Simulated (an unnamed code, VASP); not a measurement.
**Ni in VASP and in the unnamed code**

The input INCAR:

```
PREC = Accurate
ENCUT = 520
EDIFF = 1E-6
ISMEAR = -1
SIGMA = 0.1
LREAL = F
LASPH = T
NELM = 80
ALGO = Normal
ISIF = 2
LWAVE = F
LCHARG = T
GGA = PE
LELF = T
LVHAR = T
NBANDS = 17
```

File KPOINTS:

```
Automatic mesh
0
Gamma
  12 12 12
```

Contents of POSCAR:

```
Ni
1.0
    0.0000000000      2.5820241914      2.5820241914
    2.5820241914      0.0000000000      2.5820241914
    2.5820241914      2.5820241914      0.0000000000
Ni
2
Direct
    0.1250000000      0.1250000000      0.1250000000
    0.8750000000      0.8750000000      0.8750000000
```

Input for the unnamed code:

```yaml
crystal:
  lattice:
    - [0.0, 2.5820241914, 2.5820241914]
    - [2.5820241914, 0.0, 2.5820241914]
    - [2.5820241914, 2.5820241914, 0.0]
  atoms:
    - { symbol: Ni, position: [0.125, 0.125, 0.125] }
    - { symbol: Ni, position: [0.875, 0.875, 0.875] }
hamiltonian:
  xc: pbe
  pseudopotentials:
    kind: paw
    paw:
      Ni: "pseudopotentials/Ni.paw"
basis:
  ecutwfc: 420
  fft_grid_basis: typed
kpoints:
  mp_grid: { grid: [12, 12, 12], shift: [0, 0, 0] }
magnetization:
  spin_polarized: false
scf:
  occupations: { method: fermi_dirac, width: 0.1 }
  lower_state_search: "off"
output:
  stress: true
  write_density: true
  write_potential: true
  elf: true
  volumetric_format: npy
```

Alike in both runs: task single point; functional PBE; k mesh 12 × 12 × 12; occupations fermi-dirac, width 0.1 eV; no spin polarisation.

|  | VASP | unnamed code |
| --- | --- | --- |
| version | VASP 6.6.1 | unnamed code |
| potentials or method | VASP PAW PBE potentials, release 64 (Ni) | plane waves (420 eV) with PAW, scalar-relativistic |
| plane-wave cutoff (eV) | 520 | 420 |
| valence electrons in the cell | 20 | 36 |

```csv
,VASP,unnamed code,unnamed code less VASP
pressure (GPa),-3.2,-3.3,-0.07
```

With one functional, cell and mesh, what is left measures potentials, basis and numerics. The two sets of potentials don't hold the same shells in valence.

Caveats: the run has no spin polarisation. Spin polarisation is off, so any magnetic state and its effect on volume and gap are missing.

How long it took:

- unnamed code: 6.9 s of wall time on 1 thread of an Intel Xeon Platinum 8259CL (Skylake/Cascade Lake), started by `dft run input.yaml --threads 1 --pin off --max-ram 3584MiB --backend cpu --events-out ev --progress --plain --runs-dir out`.

Each run was timed once on a shared host, so it is rough. A run may also have computed things that aren't shown. The unnamed code was a development build.
